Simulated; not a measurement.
## Field gradients at the nuclei in WO3 at a changed volume

The cell is a refined structure from the COD, relaxed with PBE at fixed cell and then changed (volume scaled by 0.97).

Space group P6/mmm (No. 191); a = 7.2243, c = 3.8596 Å, γ = 120.00°.

| site | Wyckoff | site symmetry | x | y | z |
| --- | --- | --- | --- | --- | --- |
| W | 3f | mmm | 0.5000 | 0.0000 | 0.0000 |
| O4 | 3g | mmm | 0.5000 | 0.0000 | 0.5000 |
| O7 | 6l | mm2 | 0.2116 | 0.4231 | 0.0000 |

One atom of each set is listed.

All values are calculated (DFT, PBE, plane waves and PAW (field gradients read without the response of the frozen cores, which leaves them typically 4 to 6 % off), scalar-relativistic, 420 eV cutoff, Γ-centred 4×4×6 k-points, Fermi–Dirac smearing 0.02 eV), not measured.

Conventions: |V_zz| ≥ |V_yy| ≥ |V_xx|, η = (V_xx − V_yy)/V_zz, C_Q = eQV_zz/h.

17O: I = 5/2, Q = -25.58 mb. Quadrupole moments are those of Pyykkö's year-2017 table.

```csv
site,atoms,first shell,V_zz (10²¹ V/m²),η,C_Q (MHz)
W,3,6 O at 1.87–1.93 Å,19.57,0.41,–
O4,3,"2 W at 1.93 Å, angle 180°",4.17,0.03,-2.58
O7,6,"2 W at 1.87 Å, angle 150°",1.70,0.14,-1.05
```

At O4 V_zz points along the line of its two bonds (within 1°). At O7 V_zz runs parallel to the line that joins its two neighbours (within 1°).

W has no stable isotope with a ground-state quadrupole moment in the table, so no C_Q is given.

Without spin–orbit coupling the gradients at and beside W can be off by some per cent, at some sites by more. At this changed cell the PBE pressure is 10 GPa. The atoms aren't relaxed in the changed cell (largest force 0.3 eV/Å).

The run took 14 s of wall time (14 s of CPU time) and 0.54 GiB at its peak, on 1 thread of Intel Xeon Platinum 8259CL CPU @ 2.50GHz (Skylake/Cascade Lake) (x86_64; 16 cores open to the job, memory cap 3.0 GiB, no GPU), a shared host with a load of 0.3 a core.
